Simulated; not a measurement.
Rocksalt CsH, relaxed with r2SCAN in a plane-wave code. It is cubic, Fm-3m (No. 225); a = 6.379 Å in the conventional setting, 32.44 Å³ an atom. Cs has 6 H at 3.19 Å; H has 6 Cs at 3.19 Å.

The axes x, y and z are those of this cell:
```xyz
2
Lattice="0.0000 3.1893 3.1893 3.1893 0.0000 3.1893 3.1893 3.1893 0.0000" Properties=species:S:1:pos:R:3 pbc="T T T"
Cs    0.0000    0.0000    0.0000
H     3.1893    3.1893    3.1893
```

Unstrained: With PBE the gap is 2.332 eV and direct, at L. With r2SCAN the gap is 2.682 eV and direct, at L. The HSE06 gap is direct at L: 3.261 eV. Meshes: PBE 8×8×8, r2SCAN 8×8×8, HSE06 6×6×6. Strains are changes of length per length. After each strain the atoms were relaxed again with r2SCAN within the symmetry that the strain leaves, so tilts or polar shifts that break it weren't tested; points keep the names that they have in the unstrained zone. No spin polarisation and no zero-point or thermal motion.

(1) Apply uniaxial -5.86 % along z, other directions held. How far does the gap move, against the unstrained cell?

(2) Apply epitaxial +1.85 % in the plane normal to [111], free normal strain -1.59 %. How far does the gap move, against the unstrained cell?

## Answers

(1) PBE: the gap goes from 2.332 to 2.237 eV (-0.095 eV). r2SCAN: the gap goes from 2.682 to 2.586 eV (-0.096 eV). HSE06: the gap goes from 3.261 to 3.173 eV (-0.088 eV). The r2SCAN energy rises by 10.8 meV an atom.

(2) PBE: the gap goes from 2.332 to 2.329 eV (-0.003 eV); it turns from direct (L) to indirect (L → L [(0, 0, 1/2)]); least and direct gap lie within 0.04 eV, so its kind isn't settled. r2SCAN: the gap goes from 2.682 to 2.684 eV (+0.002 eV); the edges move from L to L → L [(0, 0, 1/2)]; least and direct gap lie within 0.04 eV, so its kind isn't settled. HSE06: the gap goes from 3.261 to 3.253 eV (-0.008 eV); it turns from direct (L) to indirect (L → L [(0, 0, 1/2)]); least and direct gap lie within 0.04 eV, so its kind isn't settled. The r2SCAN energy rises by 1.1 meV an atom.

Spin-orbit coupling is left out.

The meshes of the hybrids are coarse, so their gaps aren't converged to the digits shown.

Wall time of the runs with 2 atoms in the input: PBE single point (3 runs), 1.5 to 3.4 s each; r2SCAN single point (3 runs), 4.5 to 7.1 s each; HSE06 single point (3 runs), 97 s to 2.7 min each. They ran on 2 to 4 threads of Arm Neoverse N1 (where recorded). Launch command of the longest: `dft run input.yaml --threads 4 --pin off --max-ram 3686MiB --backend cpu --events-out ev --progress --plain --runs-dir out`. Each time covers all that its run computed. Some hosts were shared, and the program was a development build.
